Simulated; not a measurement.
Calculated with an electronic-structure code: Ba₂TaInO₆, settings compared

input.yaml:

```yaml
crystal:
  lattice:
    - [0.0, 6.028503, 0.0]
    - [6.028503, 0.0, 0.0]
    - [3.014252, 3.014252, -4.273828]
  atoms:
    - { symbol: Ba, position: [0.75, 0.25, 0.5] }
    - { symbol: Ba, position: [0.25, 0.75, 0.5] }
    - { symbol: In, position: [0.0, 0.0, 0.0] }
    - { symbol: Ta, position: [0.5, 0.5, 0.0] }
    - { symbol: O, position: [0.2641, 0.2641, 0.4718] }
    - { symbol: O, position: [0.7359, 0.7359, 0.5282] }
    - { symbol: O, position: [0.28, 0.2229, 0.0] }
    - { symbol: O, position: [0.2229, 0.72, 0.0] }
    - { symbol: O, position: [0.72, 0.7771, 0.0] }
    - { symbol: O, position: [0.7771, 0.28, 0.0] }
  symmetry: { tolerance: 0.0003 }
kpoints:
  mp_grid: { grid: [4, 4, 4], shift: [0, 0, 0] }
magnetization:
  spin_polarized: false
scf:
  occupations: { method: fermi_dirac }
hamiltonian:
  pseudopotentials: { kind: paw }
  xc: pbe
basis:
  ecutwfc: 420
output:
  forces: true
  stress: true
  eigenvalues: true
  write_density: true
  write_potential: true
  elf: true
  volumetric_format: npy
```

The command:

```bash
dft run input.yaml --threads 1 --pin off --max-ram 2560MiB --backend cpu --events-out ev --progress --plain --runs-dir out
```

Origin of the cell: a known structure type with other elements, at an estimated volume, so it need not be a known compound.

The smearing width isn't typed, so it takes its default of 0.1 eV.

Output of this run (shortened):

```
SCF iter   1: F=—  HF=-30845.026676 eV  Δρ=9.57e-4  dr2=7.64e-4  defer=1
SCF iter   2: F=—  HF=-30845.028859 eV  Δρ=7.41e-4  dr2=7.23e-4  defer=2
SCF iter   3: F=—  HF=-30845.029039 eV  Δρ=2.64e-4  dr2=9.77e-5  defer=2
SCF iter   4: F=—  HF=-30845.029246 eV  Δρ=7.53e-5  dr2=1.02e-5  defer=2
SCF iter   5: F=—  HF=-30845.029248 eV  Δρ=1.51e-5  dr2=2.81e-7  defer=2
SCF iter   6: F=-30845.029248 eV  HF=-30845.029248 eV  Δρ=6.15e-6  dr2=6.18e-8
SCF 1 converged in 6 iterations: F = -30845.029248 eV  dr2 = 6.18e-8
SCF converged after 6 iterations
Free energy (F): -30845.029248 eV
Harris-Foulkes:  -30845.029248 eV  (|F-HF|=3.61e-8)
Internal energy: -30845.029248 eV  (E = F + TS)
E sigma→0 (E₀):  -30845.029248 eV
Entropy (-TS):   -0.000000 eV (-0.000 meV/atom)
Fermi energy:    10.579138 eV
--- Per-component energies (eV) ---
  E_band       = -223.658486
  E_kinetic    = 1985.424511
  E_local      = -4549.347542  (includes V_loc(G=0)·N_el)
  E_nonlocal   = 784.824598
  E_hartree    = 1700.746644
  E_xc         = -1210.932460
  E_vxc        = -1137.605755  (∫ρ·V_xc dr)
  E_paw        = -23955.218768  (= ΣΔE_a)
  E_vpaw       = -708.472535  (= ΣTr[D̂ρ^β])
  E_aug_tail   = 0.014725  (compensation charges beyond the density's cutoff)
  E_ewald      = -5600.540956
  E_smearing   = -0.000000  (= −TS)
  Σ components = -30845.029248   (vs F -30845.029248, Δ=0.00e0)
--- Forces (eV/Å), atoms counted from 1 ---
  atom   1  Ba     0.000000    -0.000000    -0.000000
  atom   2  Ba    -0.000000     0.000000     0.000000
  atom   3  In    -0.000000     0.000000     0.000000
[… 2 lines left out …]
  atom   6  O      0.000000     0.000000    -0.960316
  atom   7  O      1.548961     1.308927     0.000000
  atom   8  O     -1.308927     1.548961     0.000000
  atom   9  O     -1.548961    -1.308927    -0.000000
  atom  10  O      1.308927    -1.548961    -0.000000
  max |Σ_I F_I| component: 4.44e-16 eV/Å
--- Stress (GPa, compression-positive) ---
       -9.258533       0.000000      -0.000000
       -0.000000      -9.258533      -0.000000
       -0.000000      -0.000000      -7.232092
  P = ⅓ Tr σ = -8.5831 GPa (-85.831 kbar)
```

The same input was run again with these changes:

1. `scf.algorithm` default → density_mixing
2. `hamiltonian.dispersion` default → d3bj; `kpoints.mp_grid.grid` [4, 4, 4] → [3, 3, 3]; `hamiltonian.pseudopotentials` { kind: paw } → { kind: nc }
3. `scf.lower_state_search` default → standard; `scf.occupations.method` fermi_dirac → gaussian; `scf.occupations.width` default → 0.2
4. `total_charge` default → -4; `scf.max_iter` default → 75

```csv
run,end,SCF iterations,P (GPa),max force component (eV/Å),moment (μB),ΔE(σ→0) (meV/atom)
base,converged,6,-8.58,1.549,–,0
1,converged,6,-8.58,1.549,–,0.00
2,converged,11,-9.07,2.068,–,–
3,converged,6,-8.58,1.549,–,0.00
4,converged,9,–,1.296,–,–
```

Energies are compared only where functional, datasets, charge and starting cell are the same.

Not properties of the system: run 2 (too coarse or loose: `kpoints.mp_grid.grid` = [3, 3, 3]), run 4 (a charge that the system can't hold).

Caveats of the base run: no spin-orbit coupling, though heavy elements are present.

Run 2: the cutoff lies below the datasets' advice.
Run 3: wide smearing.
Run 4: charged cell with a uniform background, whose pressure depends on convention; no moments, though an odd count or open d shells may carry them; the k mesh is coarse if the cell is a metal.

The base run ran for 9.9 s on 1 thread of Arm Neoverse V2, with other jobs on the host, peak memory 0.47 GiB, from the program's own first density.
